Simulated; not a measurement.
Level of theory: DFT PBE, scalar-relativistic, plane waves, PAW. All cells share a 420 eV cutoff and Γ-centred k meshes spaced at most about 0.3 Å⁻¹ (about 0.25 or finer for metals, 2π included). Spin is collinear in cells that carry moments; the others ran without spin or lost their moments.

Each guess is relaxed in cell and atoms at zero pressure, on a coarse mesh first where it starts far from rest and then on a converged one. The steps can't lower the symmetry of the start, but it can rise. Energies are static (0 K, no zero-point motion).

Two unrelaxed guesses for VMoS4:

A. (collinear spin from parallel moments)

```yaml
crystal:
  lattice:
    - [3.32627, 0.00000, 0.00000]
    - [-1.66313, 2.88063, 0.00000]
    - [0.00000, 0.00000, 13.18034]
  atoms:
    - { symbol: V, position: [0.66667, 0.33333, 0.50000] }
    - { symbol: Mo, position: [0.33333, 0.66667, 0.00000] }
    - { symbol: S, position: [0.33333, 0.66667, 0.61723] }
    - { symbol: S, position: [0.66667, 0.33333, 0.11723] }
    - { symbol: S, position: [0.33333, 0.66667, 0.38277] }
    - { symbol: S, position: [0.66667, 0.33333, 0.88277] }
```

B. (collinear spin from parallel moments)

```yaml
crystal:
  lattice:
    - [3.42514, 0.00000, 0.00000]
    - [-1.71257, 2.96626, 0.00000]
    - [0.00000, 0.00000, 12.43038]
  atoms:
    - { symbol: V, position: [0.00000, 0.00000, 0.00000] }
    - { symbol: Mo, position: [0.00000, 0.00000, 0.50000] }
    - { symbol: S, position: [0.66667, 0.33333, 0.38031] }
    - { symbol: S, position: [0.66667, 0.33333, 0.88031] }
    - { symbol: S, position: [0.33333, 0.66667, 0.11969] }
    - { symbol: S, position: [0.33333, 0.66667, 0.61969] }
```

Task: Which guess leads to the lower structure, and by how much?

Result: A ends lower, by 148 meV/atom. A: P-6m2 at 21.0 Å³/atom → P-6m2 at 20.6 Å³/atom; B: P-3m1 at 21.0 Å³/atom → P-3m1 at 19.9 Å³/atom. Counting S atoms around Mo and V (those within 1.25 times the shortest such distance or 1.15 times the sum of covalent radii, 1.27 where that leaves under three), the end of A and the end of B both have V 6, Mo 6. End of A. Conventional cell: a = 3.184 Å, c = 14.083 Å. Around V lie 6 S at 2.36 Å; around Mo lie 6 S at 2.41 Å; around S on its first site lie 3 Mo at 2.41 Å; 1 more site not described. End of B. Conventional cell: a = 3.188 Å, c = 13.580 Å. V is surrounded by 6 S at 2.35 Å; Mo is surrounded by 6 S at 2.43 Å; around S on its first site lie 3 Mo at 2.43 Å; 1 more site not described.

Ends held by symmetry can be saddle points. Weakly bound directions are ill-defined at this level, which has no dispersion term (P-6m2, P-3m1), and this can change margins and order among such cells. No Hubbard U is applied to the 3d shell of V. Another magnetic order may lie lower.
